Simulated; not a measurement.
Lattice vibrations of Na₃TaO₄ at Γ

Level of theory: DFT PBE, scalar-relativistic, plane waves, PAW. Settings: 420 eV plane-wave cutoff, Γ-centred 4×4×6 mesh, fixed occupations. No spin polarisation. Phonons by linear response, acoustic sum rule imposed.

Relaxed structure:
```yaml
crystal:
  lattice:
    - [5.83592, 0.00000, 0.01540]
    - [0.00000, 6.64171, 0.00000]
    - [-1.84681, 0.00000, 5.17640]
  atoms:
    - { symbol: Na, position: [0.00000, 0.37901, 0.75000] }
    - { symbol: Na, position: [0.00000, 0.62099, 0.25000] }
    - { symbol: Na, position: [0.50000, 0.61788, 0.75000] }
    - { symbol: Na, position: [0.50000, 0.12216, 0.75000] }
    - { symbol: Na, position: [0.50000, 0.38212, 0.25000] }
    - { symbol: Na, position: [0.50000, 0.87784, 0.25000] }
    - { symbol: Ta, position: [0.00000, 0.13941, 0.25000] }
    - { symbol: Ta, position: [0.00000, 0.86059, 0.75000] }
    - { symbol: O, position: [0.80433, 0.09887, 0.49050] }
    - { symbol: O, position: [0.19567, 0.09887, 0.00950] }
    - { symbol: O, position: [0.77634, 0.33267, 0.04413] }
    - { symbol: O, position: [0.22366, 0.33267, 0.45587] }
    - { symbol: O, position: [0.19567, 0.90113, 0.50950] }
    - { symbol: O, position: [0.80433, 0.90113, 0.99050] }
    - { symbol: O, position: [0.77634, 0.66733, 0.54413] }
    - { symbol: O, position: [0.22366, 0.66733, 0.95587] }
```

The cell was found from a proposed guess, not taken from experiment. Spin–orbit coupling is left out, which matters for heavy elements.

Q: Is this structure stable against zone-centre distortions?

A: Yes, at Γ: no optical mode is imaginary. Strains and other wave vectors aren't tested by this run.

Q: List the optical modes at Γ without the LO field (i marks imaginary ones).

A:
| frequency (cm⁻¹) | degeneracy | IR intensity of the level ((D/Å)²/amu) |
| --- | --- | --- |
| 69 | 1 | 0.00 |
| 77 | 1 | 2.37 |
| 102 | 1 | 6.25 |
| 111 | 1 | 5.52 |
| 123 | 1 | 0.00 |
| 124 | 1 | 0.00 |
| 137 | 1 | 0.00 |
| 147 | 1 | 0.00 |
| 169 | 1 | 0.00 |
| 183 | 1 | 0.93 |
| 189 | 1 | 0.00 |
| 196 | 1 | 22.86 |
| 207 | 1 | 2.29 |
| 209 | 1 | 0.00 |
| 219 | 1 | 2.95 |
| 222 | 1 | 0.00 |
| 241 | 1 | 0.00 |
| 254 | 1 | 6.28 |
| 257 | 1 | 1.82 |
| 258 | 1 | 0.00 |
| 273 | 1 | 5.43 |
| 277 | 1 | 0.00 |
| 285 | 1 | 0.00 |
| 286 | 1 | 0.00 |
| 297 | 1 | 37.88 |
| 303 | 1 | 0.15 |
| 323 | 1 | 0.00 |
| 333 | 1 | 0.00 |
| 347 | 1 | 7.87 |
| 358 | 1 | 0.00 |
| 360 | 1 | 22.31 |
| 383 | 1 | 16.56 |
| 391 | 1 | 0.21 |
| 410 | 1 | 0.00 |
| 435 | 1 | 0.23 |
| 444 | 1 | 0.00 |
| 452 | 1 | 18.03 |
| 453 | 1 | 0.00 |
| 516 | 1 | 0.00 |
| 519 | 1 | 27.00 |
| 558 | 1 | 0.00 |
| 595 | 1 | 0.00 |
| 602 | 1 | 28.18 |
| 706 | 1 | 4.94 |
| 719 | 1 | 0.00 |

Run time: the PBE phonon run behind this took 8.3 min of wall time on 3 threads of Intel Xeon 6975P-C (Granite Rapids), with a peak memory of 3.3 GiB. Launch command: `dft run input.yaml --threads 3 --pin off --max-ram 7680MiB --backend cpu --events-out ev --progress --plain --runs-dir out`. The host was shared with other jobs. The program was a development build.
